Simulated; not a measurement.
The cell is KCl as a honeycomb monolayer; cell and atoms were relaxed with r2SCAN. The sheet's in-plane cell has a = 5.153 Å, b = 5.153 Å (γ = 120.0°), and its outermost atoms lie 0.01 Å apart along the normal. K is surrounded by 3 Cl at 2.98 Å; Cl is surrounded by 3 K at 2.98 Å.

```cif
data_structure
_symmetry_space_group_name_H-M 'P 1'
_symmetry_Int_Tables_number 1
_cell_length_a 5.1534
_cell_length_b 5.1534
_cell_length_c 24.6000
_cell_angle_alpha 90.000
_cell_angle_beta 90.000
_cell_angle_gamma 120.000
_cell_volume 565.79
loop_
_atom_site_label
_atom_site_type_symbol
_atom_site_fract_x
_atom_site_fract_y
_atom_site_fract_z
_atom_site_occupancy
K1 K 0.33333 0.66667 0.33350 1
Cl1 Cl 0.66667 0.33333 0.33317 1
```
Periodic in the plane only; c spans the vacuum.

3 runs of the program on this cell differ in the functional (and in the settings that go with it). Levels are in eV from each run's valence top; v1 is the last filled band, c1 the first empty one.

Run A, mean stress 0.0 N/m (compression positive):
```
point      v4     v3     v2     v1    c1    c2
    Γ  -11.50  -0.18  -0.18  -0.01  5.61  6.49
    M  -11.15  -0.38  -0.07   0.00  7.47  7.64
    K  -11.11  -0.33  -0.13   0.00  7.49  7.99
```

Run B, mean stress -0.6 N/m (compression positive):
```
point      v4     v3     v2     v1    c1    c2
    Γ  -11.16  -0.21  -0.21  -0.01  4.76  6.07
    M  -10.75  -0.44  -0.10   0.00  6.67  6.79
    K  -10.70  -0.39  -0.16   0.00  6.65  7.17
```

Run C, mean stress 0.0 N/m (compression positive):
```
point      v4     v3     v2     v1    c1    c2
    Γ  -11.94  -0.20  -0.20  -0.01  6.65  7.44
    M  -11.60  -0.42  -0.09   0.00  8.62  8.65
    K  -11.55  -0.37  -0.15   0.00  8.80  9.05
```

Q: Match the runs to LDA, r2SCAN, PBE0.

A: A is r2SCAN, B is LDA, C is PBE0. In order of the gap: LDA 4.76, r2SCAN 5.61, PBE0 6.65 eV.

All values are calculated for a non-magnetic cell, which may be hypothetical.

The stress of a hybrid is loosely converged in these runs.

Wall-clock times with 2 atoms in the input: LDA single point, 2.9 s on 2 threads; PBE band structure, 5.9 s on 2 threads; r2SCAN relaxation, 7.3 s on one NVIDIA H100 GPU, with 2 threads; r2SCAN single point, 9.6 s on 2 threads; PBE relaxation, 17 s on one NVIDIA H100 GPU, with 2 threads; PBE0 single point, 49 s on one NVIDIA H100 GPU, with 2 threads. They ran on 2 threads of AMD EPYC 7R13 (Zen 3), plus one NVIDIA H100 GPU for 3 of the runs. This isn't a like-for-like benchmark. The hosts were shared with other jobs. The program was a development build.
